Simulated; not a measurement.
Computed with DFT PBE, scalar-relativistic, plane waves, PAW. Settings: cutoff 420 eV, Γ-centred meshes spaced at most about 0.3 Å⁻¹, and about 0.25 Å⁻¹ or finer for metals (2π included), Gaussian smearing. No spin polarisation in the final relaxations.

All energies are static (0 K, no zero-point motion).

Two relaxed structures of Si:

A.

Space group P6/mmm (No. 191). a = 2.651 Å, b = 2.651 Å, c = 2.480 Å, α = 90.00°, β = 90.00°, γ = 120.00°
```
atom  site  symmetry       x       y       z
  Si    1b     6/mmm  0.0000  0.0000  0.5000
```

B.

Space group I4_1/amd:1 (No. 141). a = 4.812 Å, b = 4.812 Å, c = 2.651 Å, α = 90.00°, β = 90.00°, γ = 90.00°
```json
{"atom": "Si", "site": "4b", "symmetry": "-4m2", "x": "0.0000", "y": "0.0000", "z": "0.5000"}
```

Task: Which is lower in energy, and by how much?

Result: B is lower, by 17 meV/atom. A has the simple hexagonal type, space group P6/mmm (No. 191), 15.1 Å³/atom and no gap on its mesh; B has the beta-tin type, space group I4_1/amd (No. 141), 15.3 Å³/atom and no gap. Counting all near atoms (those within 1.25 times the shortest such distance or 1.15 times the sum of covalent radii, 1.27 where that leaves under three), A has Si 8 and B has Si 6. In A, Si is surrounded by 2 Si at 2.48 Å and 6 Si at 2.65 Å. In B, Si is surrounded by 4 Si at 2.50 Å and 2 Si at 2.65 Å. Both come from invented guesses. The part of the Crystallography Open Database at hand lists Si in space groups No. 64, 74, 164, 191, 194 and others; sharing a group (P6/mmm) doesn't make a cell the listed structure.

Cells relaxed within their symmetry can be saddle points.

Of two of the runs behind this (PBE cell relaxation), the shorter took 4.7 min of wall time and the longer 5.6 min, on one thread of Intel Xeon at 2.5 GHz (Skylake/Cascade Lake). Launch command: `dft run input.yaml --threads 1 --pin off --max-ram 2560MiB --backend cpu --events-out ev --progress --plain --runs-dir out`. The hosts were shared with other jobs. The program was a development build.
